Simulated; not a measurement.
The calculation used DFT PBE, scalar-relativistic, plane waves, PAW, and for the lanthanide a 4f-in-core norm-conserving potential. All cells share a 690 eV cutoff and Γ-centred k meshes spaced at most about 0.3 Å⁻¹ (about 0.25 or finer for metals, 2π included). No spin polarisation.

Each guess is relaxed in cell and atoms at zero pressure, on a coarse mesh first where it starts far from rest and then on a converged one. The steps can't lower the symmetry of the start, but it can rise. Energies are static (0 K, no zero-point motion).

Two unrelaxed guesses for Tb₃SiTe:

A.

Space group Pm-3m (No. 221). a = 5.074 Å, b = 5.074 Å, c = 5.074 Å, α = 90.00°, β = 90.00°, γ = 90.00°
```
atom  site  symmetry       x       y       z
  Tb    3c    4/mm.m  0.5000  0.5000  0.0000
  Si    1a      m-3m  0.0000  0.0000  0.0000
  Te    1b      m-3m  0.5000  0.5000  0.5000
```

B.

Space group Pm-3m (No. 221). a = 4.804 Å, b = 4.804 Å, c = 4.804 Å, α = 90.00°, β = 90.00°, γ = 90.00°
```tsv
atom	site	symmetry	x	y	z
Tb	3d	4/mm.m	0.5000	0.0000	0.0000
Si	1a	m-3m	0.0000	0.0000	0.0000
Te	1b	m-3m	0.5000	0.5000	0.5000
```

Question: Do they relax into the same structure? If not, which is lower?

Answer: No. B ends lower, by 0.58 eV/atom. A: Pm-3m at 26.1 Å³/atom → Pm-3m (antiperovskite type) at 34.7 Å³/atom; B: Pm-3m at 22.2 Å³/atom → Pm-3m (antiperovskite type) at 30.9 Å³/atom. Counting Si or Te atoms around Tb (for each partner element, those within 1.25 times its shortest distance or 1.15 times the sum of covalent radii, where it is the nearest in units of that sum or under 1.3; a plus sign parts groups by distance over the sum of covalent radii), the end of A and the end of B both have Tb 2+4. End of A. Conventional cell: a = 5.580 Å. Tb has 2 Te at 2.79 Å, 4 Si at 3.95 Å and 8 Tb at 3.95 Å; Si has 12 Tb at 3.95 Å; Te is surrounded by 6 Tb at 2.79 Å. End of B. Conventional cell: a = 5.365 Å. Around Tb lie 2 Si at 2.68 Å, 4 Te at 3.79 Å and 8 Tb at 3.79 Å; Si has 6 Tb at 2.68 Å; around Te lie 12 Tb at 3.79 Å.

Ends held by symmetry can be saddle points. Neither end is the lowest form computed: that has space group P4mm (No. 99) and lies 69 meV/atom below the better end. These runs have no spin–orbit coupling, which can matter for Te. Some candidate types were left out of the draw beforehand, so a known form may be missing.

The lanthanide is trivalent by construction, without f bands, f moments or other valences.
